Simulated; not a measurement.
Structure relaxation of TlI₃

Theory: DFT PBE, scalar-relativistic, plane waves, PAW. Cutoff 420 eV, Γ-centred k mesh, Gaussian smearing, no spin polarisation in the final step.

The start puts TlI₃ on the ReO3 structure type (Pm-3m, No. 221), with Tl in place of Re, I in place of O, at a guessed volume.

```
Tl I
1.0
     5.72380    0.00000    0.00000
     0.00000    5.72380    0.00000
     0.00000    0.00000    5.72380
Tl I
1 3
Direct
  0.00000 0.00000 0.00000
  0.50000 0.00000 0.00000
  0.00000 0.50000 0.00000
  0.00000 0.00000 0.50000
```

Steps on the 4×4×4 mesh (4 atoms). 4 of 4 steps are shown, and the free energy counts from the last. Trial steps that were taken back and renewals of the plane-wave basis can be among the rows.

```tsv
step	ΔF (meV/atom)	V (Å³/atom)	P (GPa)
1	130.3	46.88	4.95
2	9.7	54.08	1.01
3	0.9	56.29	0.33
4	0.0	56.29	0.33
```

A final relaxation ran on a 8×8×8 mesh. The relaxed crystal, Pm-3m (No. 221):

```
Tl I
1.0
     6.12131    0.00000    0.00000
     0.00000    6.12131    0.00000
     0.00000    0.00000    6.12131
Tl I
1 3
Cartesian
  0.0000 0.0000 0.0000
  3.0607 0.0000 0.0000
  0.0000 3.0607 0.0000
  0.0000 0.0000 3.0607
```

```yaml
Volume_per_atom: 57.34 Å³
Density: 4.24 g/cm³
Energy_over_the_elements: -0.08 eV/atom
Gap_on_the_8×8×8_mesh: 0 eV (a metal)
```

Formation energies are uncorrected and refer to the elements' standard structures at the same level.

The final run used a 8×8×8 mesh on its 4-atom cell and 0.10 eV smearing. The k mesh leaves about 4 meV/atom of noise in metals. Spin–orbit coupling is left out.

Symmetry constrained the relaxation, so the result can be a saddle point.

Cost: 3 runs of about 1.6 core-minutes in all, on Arm Neoverse V2 (shared hosts).